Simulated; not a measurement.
The calculation used DFT PBE, scalar-relativistic, plane waves, PAW. All cells share a 420 eV cutoff and Γ-centred k meshes spaced about 0.3 Å⁻¹ or finer (0.25 for metals, 2π included). No spin polarisation.

These are static total energies at zero pressure.

Two forms of SnBiO2 were relaxed alike.

A.

```yaml
crystal:
  lattice:
    - [3.45726, 0.00000, 0.00000]
    - [-1.72863, 2.99407, 0.00000]
    - [0.00000, 0.00000, 14.25371]
  atoms:
    - { symbol: Sn, position: [0.00000, 0.00000, 0.00000] }
    - { symbol: Sn, position: [0.00000, 0.00000, 0.50000] }
    - { symbol: Bi, position: [0.33333, 0.66667, 0.25000] }
    - { symbol: Bi, position: [0.66667, 0.33333, 0.75000] }
    - { symbol: O, position: [0.33333, 0.66667, 0.07393] }
    - { symbol: O, position: [0.66667, 0.33333, 0.57393] }
    - { symbol: O, position: [0.33333, 0.66667, 0.42607] }
    - { symbol: O, position: [0.66667, 0.33333, 0.92607] }
```

B.

```yaml
crystal:
  lattice:
    - [1.62885, 0.94042, 9.75717]
    - [-1.62885, 0.94042, 9.75717]
    - [0.00000, -1.88084, 9.75717]
  atoms:
    - { symbol: Sn, position: [0.50000, 0.50000, 0.50000] }
    - { symbol: Bi, position: [0.00000, 0.00000, 0.00000] }
    - { symbol: O, position: [0.13212, 0.13212, 0.13212] }
    - { symbol: O, position: [0.86788, 0.86788, 0.86788] }
```

Question: Which form is favoured at zero pressure, and by what margin per atom?

Answer: B is lower, by 24 meV/atom. A has space group P6_3/mmc (No. 194), 18.4 Å³/atom and no gap on its mesh; B has space group R-3m (No. 166), 22.4 Å³/atom and no gap. Counting O atoms around Bi and Sn (those within 1.25 times the shortest such distance or 1.15 times the sum of covalent radii; the shortest distance is added where it is long for a bond), A has Sn 6, Bi 2 and B has Sn 6, Bi 2 from 3.9 Å. Both come from trial cells of a structure search, whose lowest cell (P1, 19.9 Å³/atom) lies 93 meV/atom below the lower of the two.

For metals, differences of a few meV/atom aren't resolved. No dispersion correction is applied, so the spacing and binding between layers, chains or molecules are poorly described (R-3m), and this can change margins and order among such cells. These runs have no spin–orbit coupling, which can matter for Bi. In R-3m an odd number of electrons in the primitive cell allows no gap without spin; a larger cell or a magnetic state could open one. With atoms moved at random, B came back. A had no clear such test and can be a saddle point. Some candidate types were left out of the draw beforehand, so a known form may be missing.

Timing: 3 of the runs behind this (PBE cell relaxation; inputs of 4 to 8 atoms) took 53 s to 8.3 min of wall time each, on one thread of Intel Xeon 6975P-C (Granite Rapids). Launch command: `dft run input.yaml --threads 1 --pin off --max-ram 2560MiB --backend cpu --events-out ev --progress --plain --runs-dir out`. The hosts were shared with other jobs. The program was a development build.
